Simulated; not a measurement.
Band table of CdSe (zincblende type)

```xyz
2
Lattice="0.0000 2.5128 2.5128 2.5128 0.0000 2.5128 2.5128 2.5128 0.0000" Properties=species:S:1:pos:R:3 pbc="T T T"
Cd    0.0000    0.0000    0.0000
Se    1.2564    1.2564    1.2564
```

The cell comes from a relaxation on PAW files under the same functional, begun from a prototype that needn't be the stable phase.

Level of theory: DFT with r²SCAN, scalar-relativistic, in the program; a Γ-centred 11×11×11 k mesh, Fermi–Dirac smearing of 0.05 eV, no spin polarisation. LAPW: all electrons, basis error target 1 meV/atom.

This run: volume at 0.55 of the series' base cell.

The structure type is held throughout; the real material can change phase at far lower pressure.

Path points, in fractions of the reciprocal vectors: Γ (0.000, 0.000, 0.000), X (-0.500, -0.500, 0.000), U (-0.375, -0.375, 0.250), K (-0.375, 0.000, 0.375), L (0.000, 0.000, 0.500), W (-0.500, -0.250, 0.250). The distance column jumps between branches of the path. Levels in eV from the valence-band top; bands 22 to 34, counted from the lowest band of the run. The gap is 1.92 eV, the pressure 121.1 GPa.

```
# k(1/Å) point b22 b23 b24 b25 b26 b27 b28 b29 b30 b31 b32 b33 b34
0.000 Γ -18.51 -12.56 -12.56 -12.56 -11.13 -11.13 0.00 0.00 0.00 1.92 5.67 5.67 5.67
0.156 - -18.45 -12.57 -12.53 -12.53 -11.15 -11.13 -0.49 -0.30 -0.30 2.44 5.40 5.97 5.97
0.313 - -18.29 -12.57 -12.45 -12.45 -11.20 -11.10 -1.41 -1.03 -1.03 3.28 4.84 6.75 6.75
0.469 - -18.05 -12.55 -12.30 -12.30 -11.25 -11.06 -2.45 -1.94 -1.94 3.46 4.66 7.80 7.80
0.625 - -17.76 -12.50 -12.12 -12.12 -11.26 -11.01 -3.59 -2.87 -2.87 2.94 4.57 8.98 9.00
0.781 - -17.48 -12.44 -11.91 -11.91 -11.13 -10.96 -4.82 -3.71 -3.71 2.45 4.18 10.18 10.33
0.938 - -17.24 -12.41 -11.71 -11.71 -10.91 -10.81 -6.05 -4.38 -4.38 2.13 3.79 11.64 11.79
1.094 - -17.09 -12.41 -11.55 -11.55 -10.88 -10.31 -7.12 -4.83 -4.83 1.97 3.54 12.66 12.92
1.250 X -17.04 -12.41 -11.50 -11.50 -10.87 -10.01 -7.63 -4.99 -4.99 1.92 3.45 12.65 13.46
1.305 - -17.04 -12.41 -11.50 -11.50 -10.88 -9.99 -7.63 -5.03 -4.97 1.96 3.49 12.51 13.32
1.361 - -17.04 -12.39 -11.51 -11.51 -10.89 -9.94 -7.65 -5.16 -4.92 2.07 3.62 12.16 12.99
1.416 - -17.04 -12.37 -11.53 -11.52 -10.90 -9.87 -7.68 -5.36 -4.85 2.22 3.85 11.75 12.57
1.471 - -17.04 -12.35 -11.55 -11.52 -10.92 -9.77 -7.74 -5.58 -4.74 2.37 4.18 11.31 12.12
1.526 - -17.05 -12.32 -11.58 -11.52 -10.95 -9.66 -7.81 -5.82 -4.61 2.52 4.62 10.87 11.66
1.582 - -17.05 -12.29 -11.61 -11.51 -10.97 -9.55 -7.91 -6.03 -4.46 2.65 5.13 10.45 11.20
1.637 - -17.06 -12.27 -11.65 -11.49 -11.00 -9.45 -8.02 -6.18 -4.28 2.79 5.68 10.05 10.77
1.692 U -17.07 -12.25 -11.69 -11.46 -11.03 -9.40 -8.11 -6.28 -4.08 2.92 6.24 9.67 10.38
2.458 K -17.07 -12.25 -11.69 -11.46 -11.03 -9.40 -8.11 -6.28 -4.08 2.92 6.24 9.67 10.38
2.624 - -17.14 -12.21 -11.84 -11.36 -11.11 -9.77 -7.91 -6.22 -3.39 3.37 7.37 8.69 9.49
2.789 - -17.27 -12.19 -11.99 -11.38 -11.18 -10.44 -7.15 -5.71 -2.62 3.94 6.99 7.93 8.55
2.955 - -17.47 -12.20 -12.14 -11.69 -11.22 -10.83 -6.11 -4.87 -1.85 4.58 6.18 7.39 7.48
3.121 - -17.73 -12.27 -12.26 -12.08 -11.23 -10.99 -4.89 -3.76 -1.16 4.81 5.79 6.63 6.95
3.287 - -18.01 -12.39 -12.39 -12.31 -11.21 -11.08 -3.53 -2.50 -0.62 4.07 5.89 6.47 6.50
3.452 - -18.27 -12.50 -12.48 -12.44 -11.18 -11.12 -2.12 -1.27 -0.25 3.24 5.65 6.07 6.53
3.618 - -18.45 -12.55 -12.54 -12.53 -11.15 -11.13 -0.76 -0.35 -0.06 2.44 5.62 5.77 5.99
3.784 Γ -18.51 -12.56 -12.56 -12.56 -11.13 -11.13 0.00 0.00 0.00 1.92 5.67 5.67 5.67
3.919 - -18.47 -12.55 -12.55 -12.55 -11.14 -11.14 -0.60 -0.10 -0.10 2.29 5.68 5.79 5.79
4.055 - -18.35 -12.51 -12.50 -12.50 -11.14 -11.14 -1.82 -0.37 -0.37 2.82 5.81 6.10 6.10
4.190 - -18.17 -12.44 -12.44 -12.42 -11.15 -11.15 -3.24 -0.74 -0.74 3.14 6.16 6.43 6.43
4.325 - -17.95 -12.37 -12.37 -12.24 -11.14 -11.14 -4.70 -1.14 -1.14 3.22 6.60 6.60 6.73
4.461 - -17.73 -12.31 -12.31 -11.92 -11.11 -11.11 -6.13 -1.52 -1.52 3.17 6.58 6.58 7.38
4.596 - -17.55 -12.27 -12.27 -11.44 -11.07 -11.07 -7.48 -1.83 -1.83 3.07 6.46 6.46 7.89
4.731 - -17.43 -12.24 -12.24 -11.04 -11.04 -10.78 -8.67 -2.03 -2.03 3.00 6.35 6.35 8.18
4.867 L -17.39 -12.24 -12.24 -11.02 -11.02 -10.21 -9.42 -2.10 -2.10 2.97 6.31 6.31 8.27
4.977 - -17.37 -12.23 -12.22 -11.07 -11.02 -10.15 -9.39 -2.35 -2.18 3.18 6.05 6.43 8.67
5.088 - -17.34 -12.23 -12.17 -11.17 -11.03 -10.01 -9.29 -2.98 -2.42 3.64 5.64 6.81 9.43
5.198 - -17.28 -12.21 -12.09 -11.26 -11.05 -9.87 -9.08 -3.77 -2.81 4.10 5.41 7.42 9.92
5.309 - -17.21 -12.18 -12.01 -11.32 -11.08 -9.74 -8.79 -4.59 -3.33 4.42 5.46 8.01 9.82
5.419 - -17.15 -12.16 -11.93 -11.32 -11.13 -9.60 -8.44 -5.34 -3.92 4.62 5.77 8.17 9.50
5.530 - -17.09 -12.15 -11.86 -11.29 -11.19 -9.42 -8.13 -5.92 -4.53 4.78 6.24 7.94 8.93
5.640 - -17.06 -12.15 -11.80 -11.25 -11.24 -9.24 -7.97 -6.19 -5.05 4.92 6.82 7.68 8.22
5.751 W -17.05 -12.15 -11.78 -11.26 -11.24 -9.15 -7.95 -6.20 -5.30 4.97 7.41 7.57 7.58
5.829 - -17.05 -12.16 -11.77 -11.32 -11.18 -9.18 -7.94 -6.15 -5.29 4.73 6.75 7.69 8.43
5.907 - -17.04 -12.19 -11.75 -11.37 -11.10 -9.29 -7.90 -6.02 -5.26 4.22 5.98 8.34 9.31
5.985 - -17.04 -12.23 -11.71 -11.42 -11.04 -9.43 -7.85 -5.82 -5.22 3.64 5.28 9.15 10.20
6.063 - -17.04 -12.29 -11.66 -11.45 -10.98 -9.59 -7.79 -5.59 -5.16 3.09 4.66 10.01 11.06
6.141 - -17.04 -12.34 -11.60 -11.47 -10.93 -9.75 -7.72 -5.36 -5.10 2.61 4.15 10.88 11.88
6.220 - -17.04 -12.38 -11.55 -11.49 -10.90 -9.88 -7.67 -5.16 -5.04 2.24 3.77 11.70 12.61
6.298 - -17.04 -12.40 -11.51 -11.49 -10.88 -9.97 -7.64 -5.03 -5.00 2.00 3.53 12.37 13.20
6.376 X -17.04 -12.41 -11.50 -11.50 -10.87 -10.01 -7.63 -4.99 -4.99 1.92 3.45 12.65 13.46
```

Time and hardware: the run behind this (2 atoms in its input) needed 62 s (wall time) on one thread of Arm Neoverse V2, with a peak memory of 0.49 GiB. Command: `dft run input.yaml --threads 1 --pin off --max-ram 2048MiB --backend cpu --events-out ev --progress --plain --runs-dir out`. The host was shared with other jobs. The program was a development build.
